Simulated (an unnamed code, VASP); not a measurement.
## Two plane-wave programs on RbBr

The input INCAR:

```
SYSTEM = RbBr
PREC = Accurate
ENCUT = 600
EDIFF = 1E-6
ISMEAR = 0
SIGMA = 0.15
LREAL = .False.
LASPH = .True.
NELM = 60
ALGO = Normal
ISIF = 3
LWAVE = .False.
LCHARG = .False.
GGA = PE
IBRION = 2
NSW = 36
EDIFFG = -0.08
```

KPOINTS

```
regular mesh
0
Gamma
  4 4 3
  0 0 0
```

File POSCAR:

```
RbBr
1.0
    4.4006850100      0.0000000000      0.0000000000
   -2.2003425100      3.8111050100      0.0000000000
    0.0000000000      0.0000000000      4.3601643500
Rb Br
1 1
Direct
    0.3333333300      0.6666666700      0.5000000000
    0.0000000000      0.0000000000      0.0000000000
```

Input for the unnamed code:

```yaml
crystal:
  lattice:
    - [4.40068501, 0.0, 0.0]
    - [-2.20034251, 3.81110501, 0.0]
    - [0.0, 0.0, 4.36016435]
  atoms:
    - { symbol: Rb, position: [0.33333333, 0.66666667, 0.5] }
    - { symbol: Br, position: [0.0, 0.0, 0.0] }
basis:
  ecutwfc: 420
kpoints:
  mp_grid: { grid: [4, 4, 3] }
hamiltonian:
  xc: pbe
scf:
  occupations: { method: gaussian, width: 0.15 }
  lower_state_search: "off"
output:
  forces: true
  stress: true
  eigenvalues: true
relax:
  adjacent_minimum: "off"
  f_tol: 0.08
  max_steps: 16
  cell: { stress_tol: 0.8 }
```

Change from the starting cell: species swapped into the LuTe type (P-6m2, No. 187).

Alike in both runs: task relaxation of cell and atoms; functional PBE; k mesh 4 × 4 × 3; occupations gaussian, width 0.15 eV; no spin polarisation.

|  | VASP | unnamed code |
| --- | --- | --- |
| version | VASP 6.6.1 | unnamed code |
| potentials or method | VASP PAW PBE potentials, release 64 (Rb_sv, Br) | scalar-relativistic, plane waves, PAW |
| plane-wave cutoff (eV) | 600 | 420 |
| valence electrons in the cell | 16 | 16 |

|  | VASP | unnamed code | unnamed code less VASP |
| --- | --- | --- | --- |
| gap on the k mesh at the Fermi level, each at its own relaxed structure (eV) | 3.94 | 4.00 | +0.057 |
| relaxed volume (Å³/atom) | 43.25 | 42.38 | -0.869 |
| relaxed cell length with the largest relative difference (Å) | 4.778 | 4.730 | -0.0476 |
| energy change over the relaxation (meV/atom) | -53 | -51 | +1.8 |

Caveats: the k mesh is coarse (spacing up to 0.48 Å⁻¹), so the values aren't converged; the volume moved by over 15 % (VASP).

How long it took:

- unnamed code: 7.9 s of wall time on 1 thread of an Arm Neoverse N1, started by `dft run input.yaml --threads 1 --pin off --max-ram 2560MiB --backend cpu --events-out ev --progress --plain --runs-dir out`.

Each time is that of a single run on a host shared with other jobs, which can slow it. The unnamed code's time covers its whole relaxation, of 4 steps. The unnamed code was a development build.
